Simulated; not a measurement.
# Cd₅Se₂S₃ and its competing phases

Level of theory: DFT PBE, scalar-relativistic, plane waves, PAW. Settings: cutoff 420 eV, Γ-centred meshes spaced at most about 0.3 Å⁻¹ (2π included), Gaussian smearing. No spin polarisation.

Energies over the elements count from the elements' standard structures at the same level, with no fitted energy shifts.

All energies are static (0 K, no zero-point motion). The reference forms of S and Se are held partly by dispersion forces, which this level lacks.

The competitors are the elements and 6 reference phases of this chemical system (from databases or known types: Cd2S, Cd2SeS, CdS, CdS2, CdSe, CdSe2), relaxed at the same level; other known phases may be missing.

The candidate was reached from: Se and S ordered on zinc blende sites.

```
CELL_PARAMETERS angstrom
-2.13388 2.13388 15.06214
2.13388 -2.13388 15.06214
2.13388 2.13388 -15.06214
ATOMIC_POSITIONS crystal
Cd 0.89393 0.89393 0.00000
Cd 0.50000 0.50000 0.00000
Cd 0.10607 0.10607 0.00000
Cd 0.70212 0.70212 0.00000
Cd 0.29788 0.29788 0.00000
Se 0.55303 0.05303 0.50000
Se 0.94697 0.44697 0.50000
S 0.15415 0.65415 0.50000
S 0.75000 0.25000 0.50000
S 0.34585 0.84585 0.50000
```

Q: Where does it stand against these competitors?

A: Too close to call. Its formation energy is -0.644 eV/atom. The lowest competing mixture at this composition is this:

```csv
phase,space group,source,share of atoms,ΔE_f (eV/atom)
CdS,P6_3mc (No. 186),COD,0.6000,-0.660
CdSe,F-43m (No. 216),Materials Project,0.4000,-0.633
```

The mixture lies at -0.649 eV/atom, and the candidate lies level with it within the noise. The candidate matches no cell in the subsets of the Crystallography Open Database and the Materials Project at hand.
